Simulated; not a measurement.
The calculation used DFT PBE, scalar-relativistic, plane waves, PAW. All cells share a 420 eV cutoff and Γ-centred k meshes spaced at most about 0.3 Å⁻¹ (about 0.25 or finer for metals, 2π included). No spin polarisation in the final relaxations.

These are static total energies at zero pressure. All come from trial cells, and lower structures may exist.

**Question.** Order these relaxed structures of SiPbI2 by energy, lowest first, with the energy over the lowest of them.
A.

```xyz
4
Lattice="1.9737 1.1395 9.6139 -1.9737 1.1395 9.6139 0.0000 -2.2791 9.6139" Properties=species:S:1:pos:R:3 pbc="T T T"
Si    0.0000    0.0000    0.0000
Pb    0.0000    0.0000   14.4208
I     0.0000    0.0000   21.1538
I     0.0000    0.0000    7.6878
```

B.

```xyz
4
Lattice="3.6423 0.0000 0.0000 -1.8211 3.1543 0.0000 0.0000 0.0000 11.9702" Properties=species:S:1:pos:R:3 pbc="T T T"
Si    0.0000    0.0000    5.9851
Pb    0.0000    0.0000    0.0000
I     0.0000    0.0000    3.1872
I     0.0000    0.0000    8.7830
```

C.

```xyz
4
Lattice="6.2599 0.0000 0.0000 0.0000 6.2599 0.0000 0.0000 0.0000 3.6453" Properties=species:S:1:pos:R:3 pbc="T T T"
Si    3.1299    3.1299    1.8227
Pb    0.0000    0.0000    0.0000
I     0.0000    3.1299    0.0000
I     3.1299    0.0000    0.0000
```

**Answer.** A (0 meV/atom), B (203 meV/atom), C (263 meV/atom). Forms: A R-3m; B P6/mmm; C P4/mmm. Counting I atoms around Pb and Si (those within 1.25 times the shortest such distance or 1.15 times the sum of covalent radii, 1.27 where that leaves under three; the shortest distance is added where it exceeds 1.18 times the sum of covalent radii): A has Si 6 from 3.0 Å, Pb 6 from 3.7 Å; B has Si 2, Pb 2; C has Si 8 from 3.6 Å, Pb 4. Even the lowest lies +0.21 eV/atom against the elements.

Spin–orbit coupling, which can matter for I and Pb, is left out. Cells relaxed within their symmetry can be saddle points. Some types were kept out of the candidates beforehand, so the set may lack a known form.

Cost: 3 of the runs behind this (PBE cell relaxation; inputs of 4 atoms) needed 1.9 to 3 min of wall time each, on one thread of Intel Xeon Platinum 8259CL (Skylake/Cascade Lake). Launch command: `dft run input.yaml --threads 1 --pin off --max-ram 2560MiB --backend cpu --events-out ev --progress --plain --runs-dir out`. The hosts were shared, so the times are rough. The program was a development build.
